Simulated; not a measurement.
All numbers below come from DFT PBE, scalar-relativistic, plane waves, PAW. Plane waves to 420 eV, a 12×12×12 mesh through Γ for the 10-atom cell and 0.02 eV Gaussian smearing; no spin polarisation.

The zero of energy is the elements' standard structures at the same level; no fitted shifts are applied.

Task: Find a candidate tetragonal semiconductor with formula Al3Ga2Sb5, with a gap near 0.6 eV, a formation energy near −0.17 eV/atom and about 30 Å³ per atom, in a cell of 10 atoms. Its symmetry should be I-4m2 (No. 119).

Result: Al3Ga2Sb5, space group I-4m2 (No. 119). Al on a site of symmetry 2mm is surrounded by 4 Sb at 2.69–2.70 Å; around Al on a site of symmetry -4m2 lie 4 Sb at 2.70 Å; Ga has 4 Sb at 2.69 Å; Sb on a site of symmetry 2mm is surrounded by 2 Al at 2.69 Å and 2 Ga at 2.69 Å; 2 more sites not described.

```
Al Ga Sb
1.0
    -2.19956    2.19956   15.54836
     2.19956   -2.19956   15.54836
     2.19956    2.19956  -15.54836
Al Ga Sb
3 2 5
Direct
  0.89979 0.89979 0.00000
  0.50000 0.50000 0.00000
  0.10021 0.10021 0.00000
  0.70019 0.70019 0.00000
  0.29981 0.29981 0.00000
  0.34982 0.84982 0.50000
  0.94990 0.44990 0.50000
  0.55010 0.05010 0.50000
  0.15018 0.65018 0.50000
  0.75000 0.25000 0.50000
```

The volume per atom is 30.09 Å³ and the density is 4.58 g/cm³. The formation energy is −0.169 eV/atom and the gap on the 12×12×12 mesh of the 10-atom cell is 0.56 eV.

The cell was found from a structure generator's guess, not taken from experiment. Other answers may fit too; this one was computed.

These runs have no spin–orbit coupling, which can matter for Sb. Kohn–Sham gaps at this level usually fall short of measured ones. The missing spin–orbit coupling can work the other way here. A later test with randomly moved atoms came back to the same energy, though modes that don't fit the test's cell weren't probed.

Wall time of the runs with 10 atoms in the input, where recorded: PBE single point, 18 s; PBE cell relaxation (2 runs), 2.2 to 8.4 min each. They ran on 4 threads of Intel Xeon at 2.5 GHz (Skylake/Cascade Lake). Launch command: `dft run input.yaml --threads 4 --pin off --max-ram 8192MiB --backend cpu --events-out ev --progress --plain --runs-dir out`. Each time covers all that its run computed. The hosts were shared, and the program was a development build.
